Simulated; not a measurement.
Level of theory: DFT PBE, scalar-relativistic, plane waves, PAW. All cells share a 420 eV cutoff and Γ-centred k meshes spaced at most about 0.3 Å⁻¹ (about 0.25 or finer for metals, 2π included). No spin polarisation.

Each guess is relaxed in cell and atoms at zero pressure, on a coarse mesh first where it starts far from rest and then on a converged one. The steps can't lower the symmetry of the start, but it can rise. Energies are static (0 K, no zero-point motion).

Two unrelaxed guesses for TiB2N3:

Guess 1. (collinear spin from parallel moments)

Space group R-3m:H (No. 166). a = 4.323 Å, b = 4.323 Å, c = 10.538 Å, α = 90.00°, β = 90.00°, γ = 120.00°
| atom | site | symmetry | x | y | z |
| --- | --- | --- | --- | --- | --- |
| Ti | 3a | -3m | 0.0000 | 0.0000 | 0.0000 |
| B | 6c | 3m | 0.3333 | 0.6667 | 0.2837 |
| N | 9d | .2/m | 0.3333 | 0.1667 | 0.1667 |

Guess 2. (collinear spin from parallel moments)

Space group P4/mmm (No. 123). a = 2.750 Å, b = 2.750 Å, c = 9.194 Å, α = 90.00°, β = 90.00°, γ = 90.00°
| atom | site | symmetry | x | y | z |
| --- | --- | --- | --- | --- | --- |
| Ti | 1d | 4/mmm | 0.5000 | 0.5000 | 0.5000 |
| B | 2h | 4mm | 0.5000 | 0.5000 | 0.8474 |
| N | 1a | 4/mmm | 0.0000 | 0.0000 | 0.0000 |
| N | 2g | 4mm | 0.0000 | 0.0000 | 0.7146 |

**Question.** Where do they end, and which end is lower?

**Answer.** Guess 1 ends lower, by 1.31 eV/atom. Guess 1: R-3m at 9.5 Å³/atom → R-3m at 11.5 Å³/atom; Guess 2: P4/mmm at 11.6 Å³/atom → P4/mmm at 8.7 Å³/atom. The shortest distance is 1.46 Å (B–N) in the end of guess 1 and 1.42 Å (N–N) in the end of guess 2. The end of guess 2 holds B–B pairs (shortest 1.66 Å) and N–N pairs (shortest 1.42 Å); in the end of guess 1 the shortest B–B distance is 2.92 Å and the shortest N–N distance is 2.44 Å. End of guess 1. Conventional cell: a = 4.887 Å, c = 10.017 Å. Around Ti lie 2 B at 2.04 Å and 6 N at 2.19 Å; B has 3 N at 1.46 Å and 1 Ti at 2.04 Å; around N lie 2 B at 1.46 Å and 2 Ti at 2.19 Å. End of guess 2. Conventional cell: a = 2.799 Å, c = 6.641 Å. Around Ti lie 8 N at 2.10 Å, 2 B at 2.49 Å and 4 Ti at 2.80 Å; around B lie 1 B at 1.66 Å, 4 N at 2.15 Å and 1 Ti at 2.49 Å; N on a site of symmetry 4/mmm is surrounded by 8 B at 2.15 Å, 2 N at 2.61 Å and 4 N at 2.80 Å; 1 more site not described.

Ends held by symmetry can be saddle points.
